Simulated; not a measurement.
## WC-type ZrAs

The computed numbers are results of r²SCAN, scalar-relativistic (no spin polarisation) in a plane-wave PAW code at 500 eV, 10×10×10 k-mesh, Gaussian smearing of 0.05 eV. The datasets are the program's generated set soft_2.

```
CELL_PARAMETERS angstrom
3.68837 0.00000 0.00000
-1.84419 3.19422 0.00000
0.00000 0.00000 3.51771
ATOMIC_POSITIONS crystal
Zr 0.00000 0.00000 0.00000
As 0.66667 0.33333 0.50000
```

This is a trial structure; measured cells of the compound in the Crystallography Open Database are in space group P63/mmc.

The cell has space group P-6m2 (read at 0.01 Å). In it the stress is 0.03, 0.03, -0.06, 0.00, 0.00, 0.00 GPa, so the shape isn't fully relaxed, and the largest force component 0.000 eV/Å. Each change below starts from this cell, without further relaxation. Stress is in GPa, positive in compression, in the order xx, yy, zz, yz, xz, xy; energies are counted from the cell above and are free energies with the smearing's entropy, which match forces and stress in a metal.

**Question.** What happens when atom 2 (As) is moved by 0.12 Å along y?

**Answer.** The energy changes by 57.0 meV per cell, and the force on it along the shift is -0.984 eV/Å (−F/u = 8.20 eV/Å²). Stress: -2.42, 3.20, 1.07, 0.00, 0.00, 0.00.
```tsv
atom	Fx (eV/Å)	Fy	Fz
Zr1	0.000	0.984	0.000
As2	0.000	-0.984	0.000
```
In a harmonic crystal the energy would rise by −½F·u = ½ × 8.20 × 0.12² eV = 59.1 meV, close to the run's value; the rest is anharmonic or numerical.

**Question.** What stress follows from an engineering strain of 3 % in yy, atoms carried along?

**Answer.** -1.76, -5.16, -2.21, 0.00, 0.00, 0.00 GPa; the energy changes by 20.3 meV per cell.
| atom | Fx (eV/Å) | Fy | Fz |
| --- | --- | --- | --- |
| Zr1 | 0.000 | -0.146 | 0.000 |
| As2 | 0.000 | 0.146 | 0.000 |
The change of the stress over the strain gives a clamped-atom stiffness of about 173 GPa for this component, a secant value that lies under the elastic constant in tension and over it in compression, by several per cent for each per cent of strain.
In a harmonic crystal the energy would rise by V(½Cε² − σ₀ε), with σ₀ the stress of the unstrained cell, = 19.9 meV, which matches.

**Question.** All atoms and the cell are disturbed at random:
```xyz
2
Lattice="3.6883 -0.0014 0.0532 -1.8453 3.1998 -0.0411 0.0507 -0.0160 3.5301" Properties=species:S:1:pos:R:3 pbc="T T T"
Zr   -0.0338    0.0174   -0.1030
As    1.9029    1.0402    1.8898
```
Give the energy change, the stress and the forces.

**Answer.** 183.3 meV per cell; stress 2.97, 1.52, 1.65, 0.22, -1.27, -0.76 GPa.
```
atom  Fx (eV/Å)      Fy      Fz
 Zr1      0.372  -0.250   1.543
 As2     -0.372   0.250  -1.543
```

The cell is a metal with an odd number of electrons, and spin polarisation wasn't tried.

Cost: 4 timed runs behind this (r2SCAN single point; inputs of 2 atoms) took 13 to 34 s of wall time each, on 2 threads of Arm Neoverse V2. Launch command: `dft run input.yaml --threads 2 --pin off --max-ram 2662MiB --backend cpu --events-out ev --progress --plain --runs-dir out`. The hosts were shared with other jobs. The program was a development build.
